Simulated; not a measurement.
# DyY2O under compression: one row to predict

It was reached by relaxing an invented guess, and it needn't be the stable form of this composition.

The calculation used DFT PBE, scalar-relativistic, plane waves, PAW, and for the lanthanide a 4f-in-core norm-conserving potential. Plane waves to 630 eV, an 8×8×10 mesh through Γ for the 4-atom cell and 0.10 eV Gaussian smearing; no spin polarisation.

```cif
data_structure
_symmetry_space_group_name_H-M 'Immm'
_symmetry_Int_Tables_number 71
_cell_length_a 3.5872
_cell_length_b 4.7718
_cell_length_c 10.9115
_cell_angle_alpha 90.000
_cell_angle_beta 90.000
_cell_angle_gamma 90.000
_cell_volume 186.77
loop_
_atom_site_label
_atom_site_type_symbol
_atom_site_symmetry_multiplicity
_atom_site_Wyckoff_symbol
_atom_site_fract_x
_atom_site_fract_y
_atom_site_fract_z
_atom_site_occupancy
Y1 Y 4 i 0.00000 0.00000 0.65297 1
Dy1 Dy 2 a 0.00000 0.00000 0.00000 1
O1 O 2 d 0.00000 0.50000 0.00000 1
```

The cell was set to several volumes, with shape and atoms relaxed at each where symmetry leaves them free. Pressure is positive in compression, and energies count from the lowest row. No row has a gap on its mesh.

```
row  V (Å³/atom)  P (GPa)  ΔE (meV/atom)
  1       20.545    10.57           84.3
  2       21.246        ?              ?
  3       21.946     4.59           19.1
  4       22.646     2.14            4.5
  5       23.347     0.00            0.0
  6       24.047    -1.85            4.2
  7       24.748    -3.41           15.9
  8       25.681    -5.15           41.2
```

Question: Find B = −V·ΔP/ΔV from rows 4 and 6 and from rows 1 and 3, and from the two its slope B′ and its value B0 at zero pressure.

Answer: Rows 4 and 6 give −(22.646 + 24.047)/2 × (-1.85 − (2.14))/(24.047 − 22.646) = 66.5 GPa at a mean pressure of 0.15 GPa. Rows 1 and 3 give −(20.545 + 21.946)/2 × (4.59 − (10.57))/(21.946 − 20.545) = 90.7 GPa at a mean pressure of 7.58 GPa. So B′ = (90.7 − 66.5)/(7.58 − (0.15)) = 3.26 and B0 = 66.5 − 3.26 × (0.15) = 66.0 GPa. A third-order Birch–Murnaghan fit to all the energies gives B0 = 65.8 GPa and B′ = 3.7.

Question: Estimate the pressure and energy of row 2.

Answer: From row 5, V0 = 23.347 × (1 + (0.00)/66.0) = 23.347 Å³/atom. Murnaghan's form P = (B0/B′)·[(V0/V)^B′ − 1] gives (66.0/3.26) × [(23.347/21.246)^3.26 − 1] = 7.29 GPa; the computed pressure is 7.38 GPa, so the estimate is off by -0.09 GPa. The work of compression from row 3, with the mean of the two pressures, gives ΔE = 19.1 + (7.29 + 4.59)/2 × (21.946 − 21.246)/160.2 × 1000 = 45.1 meV/atom (1 eV/Å³ = 160.2 GPa); the computed value is 45.2 meV/atom.

An odd number of valence electrons (the lanthanide is held trivalent, its 4f shell in the core) allows no gap without spin; another valence of the lanthanide, a larger cell or a magnetic state could open one. All volumes keep the k mesh of the relaxed cell. A later test with randomly moved atoms came back to the same energy, though modes that don't fit the test's cell weren't probed.

The lanthanide is trivalent by construction, without f bands, f moments or other valences.

Wall time of the runs with 4 atoms in the input, where recorded: PBE fixed-volume relaxation (7 runs), 2.2 to 2.8 min each; PBE cell relaxation (2 runs), 1.7 to 3.2 min each. They ran on one thread of Intel Xeon 6975P-C (Granite Rapids). Launch command: `dft run input.yaml --threads 1 --pin off --max-ram 2816MiB --backend cpu --events-out ev --progress --plain --runs-dir out`. This isn't a like-for-like benchmark. The hosts were shared, and the program was a development build.
